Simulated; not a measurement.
input.yaml

```yaml
crystal:
  lattice:
    - [3.8865201974, 0.0, 0.0]
    - [-1.9432600987, 3.3658252233, 0.0]
    - [0.0, 0.0, 2.442950016]
  atoms:
    - { symbol: Fe, position: [0.0, 0.0, 0.0] }
    - { symbol: Fe, position: [0.3333333333, 0.6666666667, 0.5] }
    - { symbol: Fe, position: [0.6666666667, 0.3333333333, 0.5] }
hamiltonian:
  xc: rpbe
  pseudopotentials:
    kind: paw
    paw:
      Fe: "pseudopotentials/Fe.paw"
basis:
  ecutwfc: 420
  fft_grid_basis: typed
kpoints:
  mp_grid: { grid: [12, 12, 17], shift: [0, 0, 0] }
magnetization:
  spin_polarized: false
scf:
  occupations: { method: fermi_dirac, width: 0.1 }
output:
  write_density: true
  write_potential: true
  elf: true
  volumetric_format: npy
```

Terminal output

```
Engine: dft, aarch64-unknown-linux-gnu
Pseudopotentials: kind: paw
Pseudopotential: Fe, paw, valence charge 16, recommended cutoff 420 eV (normal) 
Functional definition: RPBE
  parameter kappa = 0.804
  parameter beta = 0.06672455060314922
  exchange = rpbe_x(kappa = kappa, mu = beta*pi^2/3)
  correlation = pbe_c(beta = beta)
Crystal: 3 atoms, lattice volume = 31.957 Å³
Basis set: ecut = 420 eV, 633 PW (Γ)
Bands: 29, of which v1, the nominal top of the filled ones, is band 24 counted from 1 (23 counted from 0)
Symmetry: 24 space group operations
Space group: P6/mmm (ITA 191), of the structure as read, at distance tolerance 3.2e-5 Å
k-points: 171 of 2448
Non-local potential: Fe, projectors of the file, l = 0: 3, l = 1: 2, l = 2: 3, l = 3: 1
PAW form: soft (Blöchl's): semilocal exchange-correlation on the pseudo side does not see the compensation charge
PAW frozen core: Fe, regenerated for the run's functional, and the local potential with it (the file was generated under x = pbe(κ = 0.804, μ = 0.2195149727645171), c = pbe(β = 0.06672455060314922))
PAW one-centre angular grid: Fe, 590 points (default); XC on 64 Gauss nodes
Initial density: superposition of atomic densities (neutral atoms: chi_scale 0, normalization atom), corrected by the library's trained network
Initial wavefunctions: pseudopotential atomic-orbital guess
Functional: x = rpbe, c = pbe(β = 0.06672455060314922)
SCF iter   1: F=—  HF=-13454.924729 eV  |F-HF|=—  |Δ(HF+E_count)|=         —  Δρ=2.52e-2  dr2=2.03e-1  ethr=1.77e-3  ⟨swp⟩=5.3  Hψ=35518  notcnv=0  defer=130
automatic band count: the SCF goes on with 34 bands, as 29 were too few: the levels above may hold too much charge
SCF iter   2: F=—  HF=-13454.920681 eV  |F-HF|=—  |Δ(HF+E_count)|=   4.05e-3  Δρ=1.75e-2  dr2=1.14e-1  ethr=4.22e-4  ⟨swp⟩=1.0  Hψ=7184  notcnv=0  defer=150
SCF iter   3: F=—  HF=-13454.918137 eV  |F-HF|=—  |Δ(HF+E_count)|=   2.54e-3  Δρ=5.71e-3  dr2=1.12e-2  ethr=2.38e-4  ⟨swp⟩=1.0  Hψ=5641  notcnv=0  defer=150
SCF iter   4: F=—  HF=-13454.917699 eV  |F-HF|=—  |Δ(HF+E_count)|=   4.38e-4  Δρ=6.59e-4  dr2=2.65e-5  ethr=2.34e-5  ⟨swp⟩=1.0  Hψ=5641  notcnv=0  defer=150
SCF iter   5: F=—  HF=-13454.917717 eV  |F-HF|=—  |Δ(HF+E_count)|=   1.83e-5  Δρ=2.47e-4  dr2=1.10e-5  ethr=5.52e-8  ⟨swp⟩=2.0  Hψ=8118  notcnv=0  defer=150
SCF iter   6: F=-13454.917718 eV  HF=-13454.917719 eV  |F-HF|=1.27e-8  |Δ(HF+E_count)|=   1.34e-6  Δρ=1.62e-5  dr2=2.08e-8  ethr=2.08e-10  ⟨swp⟩=5.2  Hψ=19150  notcnv=0
SCF 1 converged in 6 iterations: F = -13454.917718 eV  dr2 = 2.08e-8
SCF converged after 6 iterations
Free energy (F): -13454.917718 eV
Harris-Foulkes:  -13454.917719 eV  (|F-HF|=1.27e-8)
Internal energy: -13454.734118 eV  (E = F + TS)
E sigma→0 (E₀):  -13454.825918 eV
Entropy (-TS):   -0.183601 eV (-61.200 meV/atom)
Fermi energy:    20.242352 eV
--- Per-component energies (eV) ---
  E_band       = -572.325687
  E_kinetic    = 1061.582793
  E_local      = -5970.389731  (includes V_loc(G=0)·N_el)
  E_nonlocal   = 640.446635
  E_hartree    = 2520.634484
  E_xc         = -357.206711
  E_vxc        = -459.681827  (∫ρ·V_xc dr)
  E_paw        = -4106.211363  (= ΣΔE_a)
  E_vpaw       = -885.555255  (= ΣTr[D̂ρ^β])
  E_aug_tail   = 0.001995  (compensation charges beyond the density's cutoff)
  E_ewald      = -7243.447863
  E_core_change = -0.144357  (= ΣΔE_core)
  E_smearing   = -0.183601  (= −TS)
  E_closure    = 0.000000  (closes the sum)
  Σ components = -13454.917718   (vs F -13454.917718, Δ=0.00e0)
--- Band table (eV; the first three rows and the last of 171) ---
  k-point 0: bands = ["-67.1982", "-67.0338", "-67.0192", "-33.3692", "-33.3692", "-33.1078", "-33.1078", "-32.9537", "-32.8187", "-32.8187", "-32.8165", "-32.8101", "11.3426", "15.9660", "17.4435", "17.4435", "17.4813", "17.4813", "18.0072", "18.5182", "18.9587", "18.9587", "19.4147", "19.4147", "19.4945", "19.4945", "21.1766", "21.1766", "27.9224", "27.9224", "27.9244", "27.9244", "30.7812", "30.8991"]
  k-point 1: bands = ["-67.1965", "-67.0326", "-67.0183", "-33.3679", "-33.3679", "-33.1047", "-33.1047", "-32.9635", "-32.8263", "-32.8217", "-32.8199", "-32.8199", "11.4402", "16.0264", "17.3832", "17.3832", "17.4344", "17.4344", "18.1062", "18.5825", "18.8835", "18.8835", "19.4947", "19.4947", "19.5292", "19.5292", "21.1519", "21.1519", "28.0073", "28.0073", "28.0259", "28.0259", "30.7917", "30.9042"]
  k-point 2: bands = ["-67.1917", "-67.0292", "-67.0159", "-33.3644", "-33.3644", "-33.0953", "-33.0953", "-32.9914", "-32.8550", "-32.8544", "-32.8236", "-32.8236", "11.7285", "16.1969", "17.2118", "17.2118", "17.3051", "17.3051", "18.3961", "18.7738", "18.7784", "18.7784", "19.4859", "19.4859", "19.7479", "19.7479", "21.0901", "21.0901", "28.2557", "28.2557", "28.3217", "28.3217", "30.7982", "30.9166"]
  k-point 170: bands = ["-67.0732", "-67.0732", "-66.9947", "-33.4494", "-33.2074", "-33.2074", "-33.1126", "-33.1126", "-33.0896", "-32.9398", "-32.9398", "-32.8319", "15.4060", "16.6978", "16.6978", "16.7825", "17.0801", "17.0801", "18.3329", "18.3329", "18.9081", "18.9081", "19.8075", "20.8907", "21.2341", "21.3576", "21.3576", "22.1930", "24.7192", "24.7192", "28.0044", "28.0044", "28.9978", "37.0039"]
```

The run behind this (3 atoms in its input) needed 5.1 s on 2 threads of Arm Neoverse V2. The host was shared, and the program was a development build.
